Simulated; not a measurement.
## The 2H-WS2 bilayer (2H stacking) between two gates

How does the 2H-WS2 bilayer (2H stacking) take up charge from its gate?

Program: an electronic-structure code. Level of theory: plane-wave DFT, PBE-D3(BJ), built-in PAW. Results are calculated unless marked as measured.

This is a report of a sequence of runs, with most program output left out.

### Step 1. The starting structure

The cell holds 6 atoms: 4 S and 2 W. Cell: a = 3.180 Å, b = 3.180 Å, c = 50.951 Å, α = 90.0°, β = 90.0°, γ = 120.0°. Regions: layer 1: 2H-WS2, 3 atoms (2 S and 1 W); layer 2: 2H-WS2, 3 atoms (2 S and 1 W). Vacuum lies along c.

### Step 2. Relaxing the slab

The starting cell is a guess, so the in-plane lattice and the atoms are relaxed first, with the slab cut off from its images along the normal.

The input, input.yaml:

```yaml
crystal:
  lattice:
    - [3.18, 0.0, 0.0]
    - [-1.59, 2.753960784, 0.0]
    - [0.0, 0.0, 50.9512404664]
  atoms:
    - { symbol: S, position: [0.3333333333, 0.6666666667, 0.4023454544] }
    - { symbol: W, position: [0.0, 0.0, 0.4364527716] }
    - { symbol: S, position: [0.3333333333, 0.6666666667, 0.4705600887] }
    - { symbol: S, position: [0.0, 0.0, 0.5294399113] }
    - { symbol: W, position: [0.3333333333, 0.6666666667, 0.5635472284] }
    - { symbol: S, position: [0.0, 0.0, 0.5976545456] }
  periodic: [true, true, false]
kpoints:
  mp_grid: { grid: [12, 12, 1] }
hamiltonian:
  xc: pbe
  dispersion: d3bj
scf:
  occupations: { method: fermi_dirac, width: 0.05 }
  convergence: { dr2_threshold: 1.0e-09 }
relax:
  f_tol: 0.004
  max_steps: 90
  cell: {}
output:
  write_potential: true
  write_density: true
  volumetric_format: npy
```

Launch:

```
> dft run input.yaml --threads 4 --pin off --max-ram 16384MiB --backend cpu --events-out ev --progress --plain --runs-dir out
```

Elapsed: 45 s, on 4 threads of Arm Neoverse V1, shared host; peak memory 0.94 GiB.

Relaxation path:

| step | energy less that of the first step (eV) | largest force component (eV/Å) | volume (Å³) |
| --- | --- | --- | --- |
| 1 | 0.0000 | 2.6840 | 446.21 |
| 2 | -0.9411 | 0.6414 | 441.91 |
| 3 | -1.0019 | 0.1393 | 438.80 |
| 4 | -1.0000 | 0.0431 | 439.62 |
| 5 | -1.0053 | 0.0070 | 439.55 |
| 6 | -1.0054 | 0.0012 | 439.72 |
| 7* | -1.0052 | 0.0012 | 439.72 |

Relaxation steps marked * repeat the geometry before them on a plane-wave basis chosen anew for their cell, so energy and pressure can jump there. Relaxation step 4 was tried and not accepted.

Forces are held to the 12 operations that the run works with; a distortion that breaks them can't arise in this run.

| cell as run | before | after | change |
| --- | --- | --- | --- |
| a (Å) | 3.180 | 3.157 | -0.7 % |
| b (Å) | 3.180 | 3.157 | -0.7 % |

The atoms that moved most (Å, along periodic axes as changes of fractional coordinates times the final cell, across vacuum about the mean position):

| atom | dx | dy | dz | length |
| --- | --- | --- | --- | --- |
| S6 | 0.000 | 0.000 | -0.358 | 0.358 |
| S1 | 0.000 | 0.000 | 0.358 | 0.358 |
| W2 | 0.000 | 0.000 | 0.197 | 0.197 |
| W5 | 0.000 | 0.000 | -0.197 | 0.197 |
| S4 | 0.000 | 0.000 | -0.034 | 0.034 |
| S3 | 0.000 | 0.000 | 0.034 | 0.034 |

The relaxed structure:

```xyz
6
Lattice="3.1568 0.0000 0.0000 -1.5784 2.7339 0.0000 0.0000 0.0000 50.9512" Properties=species:S:1:pos:R:3
S     0.0000    1.8226   20.8584
W     0.0000    0.0000   22.4350
S     0.0000    1.8226   24.0096
S     0.0000    0.0000   26.9417
W     0.0000    1.8226   28.5163
S     0.0000    0.0000   30.0928
```

The lattice constant a goes from 3.180 to 3.157 Å.

### Step 3. Gated layer, added electrons 0, start network

The slab is cut off from its images along the normal. A charged sheet stands for each gate, the layer takes the opposite charge, and a barrier ahead of the sheet keeps electrons from leaking to it. The uncharged case sets the zero; a dense mesh is needed because few carriers fill a small part of the zone.

The cell differs from the one that the last finished run ended in (c 50.951 → 49.234 Å).

The input, input.yaml:

```yaml
crystal:
  lattice:
    - [3.1567942593, 0.0, 0.0]
    - [-1.5783971297, 2.7338640231, 0.0]
    - [0.0, 0.0, 49.2343597177]
  atoms:
    - { symbol: S, position: [0.3333333333, 0.6666666667, 0.4062203736] }
    - { symbol: W, position: [0.0, 0.0, 0.4382412592] }
    - { symbol: S, position: [0.3333333333, 0.6666666667, 0.4702231312] }
    - { symbol: S, position: [0.0, 0.0, 0.5297768688] }
    - { symbol: W, position: [0.3333333333, 0.6666666667, 0.5617587408] }
    - { symbol: S, position: [0.0, 0.0, 0.5937796264] }
  periodic: [true, true, false]
  symmetry: { detect: true }
kpoints:
  mp_grid: { grid: [54, 54, 1] }
  band_path:
    path: [[0, 0, 0], [0.5, 0, 0], [0.33333333, 0.33333333, 0], [0, 0, 0]]
    npoints: 16
hamiltonian:
  xc: pbe
  dispersion: d3bj
scf:
  occupations: { method: fermi_dirac, width: 0.02585 }
  convergence: { dr2_threshold: 1.0e-10 }
output:
  forces: true
  eigenvalues: true
  dos: { projected: true, e_range: [-3, 3], de: 0.01 }
  write_potential: true
  write_density: true
  volumetric_format: npy
  elf: true
external_charges:
  - { charge: 0, barrier: 10, axis: 3, height: 32.734, sigma: 0.25 }
  - { charge: 0, barrier: 10, axis: 3, height: 16.5, sigma: 0.25 }
```

The job ended after 3 min (4 threads; peak memory 2.6 GiB; 12 min of CPU time).

Numbers from this step:

| Item | Value |
| --- | --- |
| gap on the k-mesh | 1.352 eV |
| gap along the path | 1.352 eV |
| smallest direct gap along the path | 1.880 eV |
| gap, the smaller of path and mesh | 1.352 eV |
| potential beyond the upper barrier and gate, less the barrier, from the Fermi level | 4.586 eV |

Running mean over a fixed 2.6 Å (it still follows the layers) of the planar mean; beyond a gate it holds the 10 eV model barrier. Electron's electrostatic potential energy less the Fermi level against z:

z (Å), electron's electrostatic potential energy less the Fermi level (eV) and a bar from the least value:
```
        4       14.6 ##############################
        6       14.6 ##############################
        8       14.6 ##############################
       10       14.6 ##############################
       12       14.6 ##############################
       14       14.6 ##############################
       16       11.5 ###########################
       18        4.0 ##################
       20       -6.3 #######
       22      -12.2 
       24       -2.0 ###########
       26       -5.7 #######
       28      -12.2 
       30       -1.8 ############
       32        6.7 #####################
       34       14.1 #############################
       36       14.6 ##############################
       38       14.6 ##############################
       40       14.6 ##############################
       42       14.6 ##############################
       44       14.6 ##############################
```

The density of states has structure finer than the step of the table below, so its rows give means over 0.1 eV, whole bins alone (the curve runs from -3 to 1.63 eV). Peaks (eV: height): -2.91: 5.97, -2.59: 6.75, -2.23: 5.01, -1.96: 9.31, -1.41: 4.73, 1.42: 6.42, 1.53: 9.52.

Density of states against energy, zero at the Fermi level of the run, which the smearing sets inside the gap; means over each step:

energy (eV), density of states (states/eV a cell) and a bar:
```
     -2.9       5.27 ####################
     -2.8       4.65 ##################
     -2.7       4.61 ##################
     -2.6       5.16 ####################
     -2.5       3.82 ###############
     -2.4       2.21 ########
     -2.3       2.68 ##########
     -2.2       4.18 ################
     -2.1       3.50 #############
     -2.0       6.62 #########################
     -1.9       5.77 ######################
     -1.8       4.47 #################
     -1.7       3.80 ##############
     -1.6       3.27 ############
     -1.5       2.99 ###########
     -1.4       2.66 ##########
     -1.3       1.32 #####
     -1.2       1.06 ####
     -1.1       0.65 ##
     -1.0       0.33 #
     -0.9       0.29 #
     -0.8       0.29 #
     -0.7       0.27 #
     -0.6       0.00 
     -0.5       0.00 
     -0.4       0.00 
     -0.3       0.00 
     -0.2       0.00 
     -0.1       0.00 
      0.0       0.00 
      0.1       0.00 
      0.2       0.00 
      0.3       0.00 
      0.4       0.00 
      0.5       0.00 
      0.6       0.00 
      0.7       0.76 ###
      0.8       1.43 #####
      0.9       2.12 ########
      1.0       2.86 ###########
      1.1       2.71 ##########
      1.2       4.37 #################
      1.3       4.28 ################
      1.4       5.07 ###################
      1.5       7.89 ##############################
```

Projected DOS per atom over height of the atomic layer and energy from the Fermi level. Layers: S W S S W S from below.

Ten even steps from '_' (0.00 states/eV) to '@' (2.33 states/eV), each cell a mean:
```
--@@::::@@--
..**....**..
..==....==..
__::____::__
____________
____________
____________
____________
____________
____________
____________
____________
____________
__..____..__
__--____--__
..==....==..
..**....**..
..**....**..
::::::::::::
--..----..--
==..====..==
==::====::==
```
Columns: height of the atomic layer (Å) from 20 to 29.2 (not evenly spaced); rows upwards: energy from the Fermi level (eV) from -2.98 to 1.62.

The electronic bands at the labelled points (eV, zero at the Fermi level of the run, which the smearing sets inside the gap):

| point | band 23 | band 24 | band 25 | band 26 | band 27 | band 28 | band 29 | band 30 |
| --- | --- | --- | --- | --- | --- | --- | --- | --- |
| Γ | -2.63 | -2.63 | -1.41 | -0.66 | 1.84 | 1.84 | 1.86 | 1.86 |
| halfway | -2.96 | -2.57 | -2.03 | -1.95 | 1.05 | 1.43 | 1.49 | 1.56 |
| M | -2.36 | -2.24 | -2.10 | -2.00 | 1.87 | 1.89 | 2.22 | 2.38 |
| halfway | -3.41 | -3.17 | -1.60 | -1.45 | 1.52 | 1.58 | 2.34 | 2.55 |
| K | -3.48 | -3.48 | -1.15 | -1.03 | 0.85 | 0.85 | 1.84 | 2.52 |
| halfway | -2.52 | -2.41 | -1.98 | -1.95 | 0.70 | 1.15 | 1.68 | 1.85 |
| Γ | -2.63 | -2.63 | -1.41 | -0.66 | 1.84 | 1.84 | 1.86 | 1.86 |

Electrostatic potential energy in the ca plane at fractional y = 0.667, with atoms of S and W within 0.2 Å of it. With pseudopotentials it is smooth inside the atoms' cores, unlike the true potential.

Ten even steps from '0' (-49 eV) to '9' (10 eV), each cell a mean:
```
99999999999888888877776434677778887766677677
99999999999888888877776434677778887766677777
99999999999888888776666655666677887776665456
99999999999888888752136666642247788777630014
99999999999888887621104777511126788877510001
99999999999888887621204677511115788877500001
99999999999888888742126666631147788777630003
99999999999888888776666656666677887776664456
```
Columns run along c (16.0 Å, from fractional 0.26 to 0.58 of the cell; values clipped at the 3rd and 97th percentile), rows up along a (3.2 Å). Atoms in or near the plane, at fractional coordinates: S at (0.41, 0.33), S at (0.47, 0.33), W at (0.56, 0.33).

ELF in the ca plane at fractional y = 0.667, with atoms of S and W within 0.2 Å of it. It is the smooth field of the valence electrons, not physical close to the nuclei.

Ten even steps from '0' (0.00) to '9' (0.94), each cell a mean:
```
00000000000000000122331232123320016787753235
00000000000000000012221232122210026887753335
00000000000000013567774222367764103677532223
00000000000000257998887323688898400234336753
00000000000001479995157423762399700012265365
00000000000001479994147423761399710012265265
00000000000001258998787423687899400234246763
00000000000000024678874222478875103566522323
```
Columns run along c (16.0 Å, from fractional 0.26 to 0.58 of the cell), rows up along a (3.2 Å). Atoms in or near the plane, at fractional coordinates: S at (0.41, 0.33), S at (0.47, 0.33), W at (0.56, 0.33).

Valence density in the ca plane at fractional y = 0.667, with atoms of S and W within 0.2 Å of it. It is the smooth field of the valence electrons, not physical close to the nuclei.

Ten steps, logarithmic in the rise over the least value, from '0' (0.0 e/Å³) to '9' (4.9 e/Å³), each cell a mean:
```
00000000000000000123344565443321113455544444
00000000000000000122334565433321113455544444
00000000000000001234554455455442112344445554
00000000000000002456665444566654211234468986
00000000000000012566566444565665311123589997
00000000000000012566566434565565311123589998
00000000000000002456665444566664211234479986
00000000000000001245555455455543112344455655
```
Columns run along c (16.0 Å, from fractional 0.26 to 0.58 of the cell), rows up along a (3.2 Å). Atoms in or near the plane, at fractional coordinates: S at (0.41, 0.33), S at (0.47, 0.33), W at (0.56, 0.33).

The gap, the smaller of path and mesh, is 1.352 eV.

### Step 4. Gated layer, added electrons 1×10¹³ per cm²

Edit input.yaml of step 3 so:

```diff
@@ -14,2 +14,3 @@
   symmetry: { detect: true }
+total_charge: -0.00863
 kpoints:
@@ -28,3 +29,2 @@
   eigenvalues: true
-  dos: { projected: true, e_range: [-3, 3], de: 0.01 }
   write_potential: true
@@ -32,5 +32,6 @@
   volumetric_format: npy
-  elf: true
 external_charges:
   - { charge: 0, barrier: 10, axis: 3, height: 32.734, sigma: 0.25 }
+  - { charge: 0.004315, axis: 3, height: 34.234, sigma: 0.5 }
   - { charge: 0, barrier: 10, axis: 3, height: 16.5, sigma: 0.25 }
+  - { charge: 0.004315, axis: 3, height: 15.0, sigma: 0.5 }
```

The job ended after 3.2 min (4 threads; peak memory 2.7 GiB).

Numbers from this step:

```yaml
energy_at_zero_smearing: -24385.0336 eV
potential_beyond_the_upper_barrier_and_gate_less_the_barrier_from_the_fermi_level: 3.566 eV
```

The electronic bands at the labelled points (eV, zero at the Fermi level):

| point | band 23 | band 24 | band 25 | band 26 | band 27 | band 28 | band 29 | band 30 |
| --- | --- | --- | --- | --- | --- | --- | --- | --- |
| Γ | -3.29 | -3.29 | -2.07 | -1.32 | 1.18 | 1.18 | 1.20 | 1.20 |
| halfway | -3.62 | -3.24 | -2.69 | -2.60 | 0.38 | 0.77 | 0.83 | 0.90 |
| M | -3.02 | -2.90 | -2.76 | -2.66 | 1.21 | 1.24 | 1.56 | 1.72 |
| halfway | -4.08 | -3.83 | -2.26 | -2.11 | 0.86 | 0.92 | 1.68 | 1.89 |
| K | -4.14 | -4.14 | -1.81 | -1.69 | 0.19 | 0.19 | 1.18 | 1.85 |
| halfway | -3.18 | -3.07 | -2.63 | -2.61 | 0.03 | 0.49 | 1.02 | 1.19 |
| Γ | -3.29 | -3.29 | -2.07 | -1.32 | 1.18 | 1.18 | 1.20 | 1.20 |

Against the uncharged case this takes +1.02 V.

### Step 5. Gated layer, added electrons 3×10¹³ per cm²

Edit input.yaml of step 4 so:

```diff
@@ -14,3 +14,3 @@
   symmetry: { detect: true }
-total_charge: -0.00863
+total_charge: -0.02589
 kpoints:
@@ -34,4 +34,4 @@
   - { charge: 0, barrier: 10, axis: 3, height: 32.734, sigma: 0.25 }
-  - { charge: 0.004315, axis: 3, height: 34.234, sigma: 0.5 }
+  - { charge: 0.012945, axis: 3, height: 34.234, sigma: 0.5 }
   - { charge: 0, barrier: 10, axis: 3, height: 16.5, sigma: 0.25 }
-  - { charge: 0.004315, axis: 3, height: 15.0, sigma: 0.5 }
+  - { charge: 0.012945, axis: 3, height: 15.0, sigma: 0.5 }
```

Elapsed: 3 min, on 4 threads; peak memory 2.7 GiB.

Against the uncharged case this takes +1.77 V.

### Step 6. Gated layer, added electrons 6×10¹³ per cm²

Edit input.yaml of step 5 so:

```diff
@@ -14,3 +14,3 @@
   symmetry: { detect: true }
-total_charge: -0.02589
+total_charge: -0.051782
 kpoints:
@@ -34,4 +34,4 @@
   - { charge: 0, barrier: 10, axis: 3, height: 32.734, sigma: 0.25 }
-  - { charge: 0.012945, axis: 3, height: 34.234, sigma: 0.5 }
+  - { charge: 0.025891, axis: 3, height: 34.234, sigma: 0.5 }
   - { charge: 0, barrier: 10, axis: 3, height: 16.5, sigma: 0.25 }
-  - { charge: 0.012945, axis: 3, height: 15.0, sigma: 0.5 }
+  - { charge: 0.025891, axis: 3, height: 15.0, sigma: 0.5 }
```

Run time: 3.1 min. Hardware: 4 threads; peak memory 2.7 GiB.

The electronic bands at the labelled points (eV, zero at the Fermi level):

| point | band 23 | band 24 | band 25 | band 26 | band 27 | band 28 | band 29 | band 30 |
| --- | --- | --- | --- | --- | --- | --- | --- | --- |
| Γ | -3.35 | -3.35 | -2.16 | -1.37 | 1.14 | 1.14 | 1.14 | 1.14 |
| halfway | -3.69 | -3.32 | -2.75 | -2.66 | 0.31 | 0.72 | 0.74 | 0.85 |
| M | -3.08 | -2.96 | -2.82 | -2.71 | 1.17 | 1.19 | 1.50 | 1.67 |
| halfway | -4.15 | -3.90 | -2.31 | -2.16 | 0.81 | 0.87 | 1.63 | 1.84 |
| K | -4.21 | -4.21 | -1.86 | -1.74 | 0.14 | 0.14 | 1.11 | 1.78 |
| halfway | -3.25 | -3.14 | -2.69 | -2.67 | -0.03 | 0.42 | 0.96 | 1.12 |
| Γ | -3.35 | -3.35 | -2.16 | -1.37 | 1.14 | 1.14 | 1.14 | 1.14 |

Against the uncharged case this takes +2.86 V.

### Step 7. Gated layer, added electrons 10×10¹³ per cm²

Edit input.yaml of step 6 so:

```diff
@@ -14,3 +14,3 @@
   symmetry: { detect: true }
-total_charge: -0.051782
+total_charge: -0.086302
 kpoints:
@@ -34,4 +34,4 @@
   - { charge: 0, barrier: 10, axis: 3, height: 32.734, sigma: 0.25 }
-  - { charge: 0.025891, axis: 3, height: 34.234, sigma: 0.5 }
+  - { charge: 0.043151, axis: 3, height: 34.234, sigma: 0.5 }
   - { charge: 0, barrier: 10, axis: 3, height: 16.5, sigma: 0.25 }
-  - { charge: 0.025891, axis: 3, height: 15.0, sigma: 0.5 }
+  - { charge: 0.043151, axis: 3, height: 15.0, sigma: 0.5 }
```

It took 3 min on 4 threads; peak memory 2.7 GiB.

Running mean over a fixed 2.6 Å (it still follows the layers) of the planar mean; beyond a gate it holds the 10 eV model barrier. Electron's electrostatic potential energy less the Fermi level against z:

z (Å), electron's electrostatic potential energy less the Fermi level (eV) and a bar from the least value:
```
        4       10.3 ##############################
        5       10.3 ##############################
        6       10.3 ##############################
        7       10.3 ##############################
        8       10.3 ##############################
        9       10.3 ##############################
       10       10.3 ##############################
       11       10.3 ##############################
       12       10.3 ##############################
       13       10.3 ##############################
       14       10.3 ##############################
       15       10.5 ##############################
       16        8.2 ###########################
       17        5.1 #######################
       18        2.3 ####################
       19       -1.7 ##############
       20       -7.1 #######
       21      -12.9 
       22      -12.9 
       23       -8.3 ######
       24       -2.6 #############
       25       -2.0 ##############
       26       -6.4 ########
       27      -12.8 
       28      -12.9 
       29       -9.0 #####
       30       -2.8 #############
       31        1.7 ###################
       32        4.4 ######################
       33        7.5 ##########################
       34       10.3 ##############################
       35       10.4 ##############################
       36       10.3 ##############################
       37       10.3 ##############################
       38       10.3 ##############################
       39       10.3 ##############################
       40       10.3 ##############################
       41       10.3 ##############################
       42       10.3 ##############################
       43       10.3 ##############################
       44       10.3 ##############################
       45       10.3 ##############################
```

Against the uncharged case this takes +4.29 V.

### Step 8. Gated layer, added electrons -1×10¹³ per cm²

Edit input.yaml of step 7 so:

```diff
@@ -14,3 +14,3 @@
   symmetry: { detect: true }
-total_charge: -0.086302
+total_charge: 0.00863
 kpoints:
@@ -34,4 +34,4 @@
   - { charge: 0, barrier: 10, axis: 3, height: 32.734, sigma: 0.25 }
-  - { charge: 0.043151, axis: 3, height: 34.234, sigma: 0.5 }
+  - { charge: -0.004315, axis: 3, height: 34.234, sigma: 0.5 }
   - { charge: 0, barrier: 10, axis: 3, height: 16.5, sigma: 0.25 }
-  - { charge: 0.043151, axis: 3, height: 15.0, sigma: 0.5 }
+  - { charge: -0.004315, axis: 3, height: 15.0, sigma: 0.5 }
```

Run time: 3.4 min. Hardware: 4 threads; peak memory 2.6 GiB; 13 min of CPU time.

Against the uncharged case this takes -1.04 V.

### Step 9. Gated layer, added electrons -3×10¹³ per cm²

Edit input.yaml of step 8 so:

```diff
@@ -14,3 +14,3 @@
   symmetry: { detect: true }
-total_charge: 0.00863
+total_charge: 0.02589
 kpoints:
@@ -34,4 +34,4 @@
   - { charge: 0, barrier: 10, axis: 3, height: 32.734, sigma: 0.25 }
-  - { charge: -0.004315, axis: 3, height: 34.234, sigma: 0.5 }
+  - { charge: -0.012945, axis: 3, height: 34.234, sigma: 0.5 }
   - { charge: 0, barrier: 10, axis: 3, height: 16.5, sigma: 0.25 }
-  - { charge: -0.004315, axis: 3, height: 15.0, sigma: 0.5 }
+  - { charge: -0.012945, axis: 3, height: 15.0, sigma: 0.5 }
```

The job ended after 3.6 min (4 threads; peak memory 2.6 GiB; 15 min of CPU time).

Against the uncharged case this takes -1.84 V.

[end of part 1 of 2]

[Logs are printed without paths, hosts, clocks, repeated set-up lines and the standing remarks that a program may print on its own settings, such as how far it seeks lower states.]

[Hosts, paths, dates, database ids (printed as entryN), source tags and the programs' standing remarks are cut or masked in the printed files.]

[Maps of the electrostatic potential energy from the program leave out the sawtooth potential of an applied field or a dipole correction, so their vacuum need not be flat; planar profiles and work functions include it.]

[The density of states shown here was stored with 400 of the rows of the run's finer table, so its peaks can read low, often by over a quarter, or be missed, and its means over a window can be off by a tenth or more.]
